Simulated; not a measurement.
Level of theory: DFT PBE, scalar-relativistic, plane waves, PAW. The screen uses 420 eV, coarse Γ-centred meshes (up to 0.6 Å⁻¹ on the start cell), Gaussian smearing of 0.15 eV, tolerances of 0.08 eV/Å and 0.8 GPa and 16 steps at most, with the symmetry of each start kept. Magnetic atoms start with parallel moments. Energies are free energies per atom, good to about 0.1 eV/atom between metallic cells, end volumes are rough, and groups of ends are read at 0.1 Å.

Two unrelaxed guesses for Cd2ReGe2Se:

A.

```xyz
6
Lattice="4.4372 0.0000 0.0000 -2.2186 3.8427 0.0000 0.0000 0.0000 8.7245" Properties=species:S:1:pos:R:3 pbc="T T T"
Cd    0.0000    2.5618    4.3622
Cd    2.2186    1.2809    4.3622
Re    0.0000    0.0000    4.3622
Ge    0.0000    2.5618    0.0000
Ge    2.2186    1.2809    0.0000
Se    0.0000    0.0000    0.0000
```

B.

```xyz
6
Lattice="4.2899 0.0000 0.0000 0.0000 4.3371 0.0000 0.0000 0.0000 7.5142" Properties=species:S:1:pos:R:3 pbc="T T T"
Cd    0.0000    0.0000    7.4892
Cd    0.0000    2.1686    3.7824
Re    2.1450    0.0000    5.0179
Ge    2.1450    2.1686    6.2158
Ge    2.1450    0.0000    2.5560
Se    2.1450    2.1686    1.2385
```

Question: Which is lower as given, and which after relaxing?

Answer: As given, B is lower by 1.14 eV/atom. Relaxed, B is lower by 0.34 eV/atom, so the order holds. A goes from P6/mmm at 24.8 Å³/atom to P6/mmm at 21.0 Å³/atom and gains 0.95 eV/atom. B goes from Pmm2 at 23.3 Å³/atom to Pmm2 at 24.5 Å³/atom and gains 0.16 eV/atom. The closest pair in A goes from Cd–Re, Ge–Se and Cd–Cd at 2.56 Å to Cd–Ge and Re–Se at 2.77 Å. The closest pair in B goes from Re–Ge at 2.46 Å to Re–Ge at 2.43 Å. At the end: counting Ge or Se atoms around Cd and Re (for each partner element, those within 1.25 times its shortest distance or 1.15 times the sum of covalent radii, where it is the nearest in units of that sum or under 1.3; a slash parts the counts of unlike sites), A has Cd 2, Re 2 and B has Cd 4/6, Re 3. The lowest end among all the guesses of this search lies 0.27 eV/atom under the better of the two.

These runs have no spin–orbit coupling, which can matter for Re. Other magnetic orders may lie lower.

Run times: of two of the runs behind this (PBE cell relaxation; inputs of 6 atoms), the shorter needed 2.8 min of wall time and the longer 4.6 min, on one thread of Arm Neoverse V1. Launch command: `dft run input.yaml --threads 1 --pin off --max-ram 2560MiB --backend cpu --events-out ev --progress --plain --runs-dir out`. The hosts were shared, so the times are rough. The program was a development build.
